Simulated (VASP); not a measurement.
## A VASP 6.6.1 single-point calculation on GeSe

INCAR

```
GGA = PE
LASPH = .TRUE.
NBANDS = 17
LCHARG = .FALSE.
NSW = 0
EDIFF = 1E-7
ENCUT = 520
IBRION = -1
LWAVE = .FALSE.
PREC = Accurate
NELM = 82
LREAL = .FALSE.
SIGMA = 0.4
ISIF = 2
ISMEAR = 2
```

KPOINTS

```
KPOINTS created by Atomic Simulation Environment
0
Gamma
8 8 8
0 0 0
```

POSCAR

```
Ge Se
 1.0000000000000000
     0.0000000000000000    2.9233261879999999    2.9233261879999999
     2.9233261879999999    0.0000000000000000    2.9233261879999999
     2.9233261879999999    2.9233261879999999    0.0000000000000000
 Ge  Se
   1   1
Cartesian
  0.0000000000000000  0.0000000000000000  0.0000000000000000
  2.9233261879999999  2.9233261879999999  2.9233261879999999
```

The recommended PBE PAW datasets give the neutral cell 20 valence electrons.

Command

```
mpirun -np 1 vasp_std
```

Question: Predict the outcome of this run.

Answer: It converged. Results: gap between bands v and c on the k mesh 0.22 eV; least direct gap on the k mesh 0.22 eV; pressure -4.5 GPa. Band v is the last that the valence electrons fill when counted band by band, and c is the next.

OSZICAR

```
N       E                     dE             d eps       ncg     rms          rms(c)
DAV:   1     0.114422751536E+03    0.11442E+03   -0.10121E+04  1102   0.229E+03
DAV:   2     0.603079181930E+01   -0.10839E+03   -0.10403E+03  1066   0.435E+02
DAV:   3    -0.812669974800E+01   -0.14157E+02   -0.14057E+02  1089   0.101E+02
DAV:   4    -0.852893439220E+01   -0.40223E+00   -0.40210E+00  1261   0.168E+01
DAV:   5    -0.853431490871E+01   -0.53805E-02   -0.53801E-02  1151   0.234E+00    0.261E+00
DAV:   6    -0.837575460838E+01    0.15856E+00   -0.45770E-01  1391   0.396E+00    0.148E+00
DAV:   7    -0.837804977056E+01   -0.22952E-02   -0.59974E-02  1106   0.118E+00    0.820E-01
DAV:   8    -0.838059445756E+01   -0.25447E-02   -0.94499E-03  1271   0.106E+00    0.165E-01
DAV:   9    -0.838022044719E+01    0.37401E-03   -0.17228E-03  1400   0.416E-01    0.526E-02
DAV:  10    -0.838029323967E+01   -0.72792E-04   -0.16809E-04  1159   0.101E-01    0.193E-02
DAV:  11    -0.838029713095E+01   -0.38913E-05   -0.17272E-05  1323   0.588E-02    0.335E-03
DAV:  12    -0.838029734723E+01   -0.21628E-06   -0.18462E-06  1325   0.181E-02    0.846E-04
DAV:  13    -0.838029725670E+01    0.90529E-07   -0.15540E-07  1037   0.445E-03
   1 F= -.83802973E+01 E0= -.83797943E+01  d E =-.201168E-02
```

Standard output (part)

```
POSCAR found type information on POSCAR GeSe
 POSCAR found :  2 types and       2 ions
 LDA part: xc-table for (Slater+PW92), standard interpolation
 POSCAR, INCAR and KPOINTS ok, starting setup
 WAVECAR not read
 entering main loop
```

One setting is odd (smearing far too wide), but here it hardly changes the result.

On sound settings PBE gives a gap of 0.22 eV on its mesh and a pressure of -4.5 GPa for the intended cell. This run's energy (σ→0) differs from it by 0 meV an atom.

The VASP run behind this (2 atoms in its input) took 18 s of wall time on one MPI rank of Intel Xeon Platinum 8488C. The host was shared with other jobs.
